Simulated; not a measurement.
The calculation used DFT PBE, scalar-relativistic, plane waves, PAW. All cells share a 420 eV cutoff and Γ-centred k meshes spaced about 0.3 Å⁻¹ or finer (0.25 for metals, 2π included). No spin polarisation.

Relaxed structures of SbI₃, with energies over the first row. Coordination counts I atoms around Sb (those within 1.25 times the shortest such distance or 1.15 times the sum of covalent radii).

| # | form | sites | V (Å³/atom) | coordination | ΔE (meV/atom) |
| --- | --- | --- | --- | --- | --- |
| 1 | P6_3cm | Sb 2a; I 6c | 53.7 | Sb 6 | 0 |
| 2 | P6 | Sb 2b; I 6d | 73.2 | Sb 3 | 47 |
| 3 | R3 | Sb 3a; I 9b | 61.7 | Sb 3 | 62 |
| 4 | ReO3 type, Pm-3m | Sb 1a; I 3d | 55.1 | Sb 6 | 149 |

A further structure, relaxed alike:

```cif
data_structure
_symmetry_space_group_name_H-M 'P6_3/m'
_symmetry_Int_Tables_number 176
_cell_length_a 11.4392
_cell_length_b 11.4392
_cell_length_c 4.0664
_cell_angle_alpha 90.000
_cell_angle_beta 90.000
_cell_angle_gamma 120.000
_cell_volume 460.82
loop_
_atom_site_label
_atom_site_type_symbol
_atom_site_symmetry_multiplicity
_atom_site_Wyckoff_symbol
_atom_site_fract_x
_atom_site_fract_y
_atom_site_fract_z
_atom_site_occupancy
Sb1 Sb 2 c 0.33333 0.66667 0.25000 1
I1 I 6 h 0.44057 0.27453 0.25000 1
```

Q: Place it among the others.

A: It falls between rows 3 and 4, 76 meV/atom above row 1, with space group P6_3/m (No. 176) and 57.6 Å³/atom. Counting I atoms around Sb, this cell and row 1 both have Sb 6. Sb has 6 I at 3.09 Å; I is surrounded by 2 Sb at 3.09 Å.

Weakly bound directions are ill-defined at this level, which has no dispersion term (P6_3cm, P6, R3, P6_3/m), and this can change margins and order among such cells. Spin–orbit coupling, which can matter for I and Sb, is left out. With atoms moved at random, row 1 came back. Row 2, row 3, row 4 and the further cell had no clear such test and can be saddle points. The part of the Crystallography Open Database at hand lists SbI3 in space group No. 148, which no cell shown has.

Timing: 5 of the runs behind this (PBE cell relaxation; inputs of 4 to 8 atoms) needed 49 s to 2.9 min of wall time each (median 1.8 min), on one thread of Arm Neoverse V1. Launch command: `dft run input.yaml --threads 1 --pin off --max-ram 2560MiB --backend cpu --events-out ev --progress --plain --runs-dir out`. The hosts were shared, and the program was a development build.
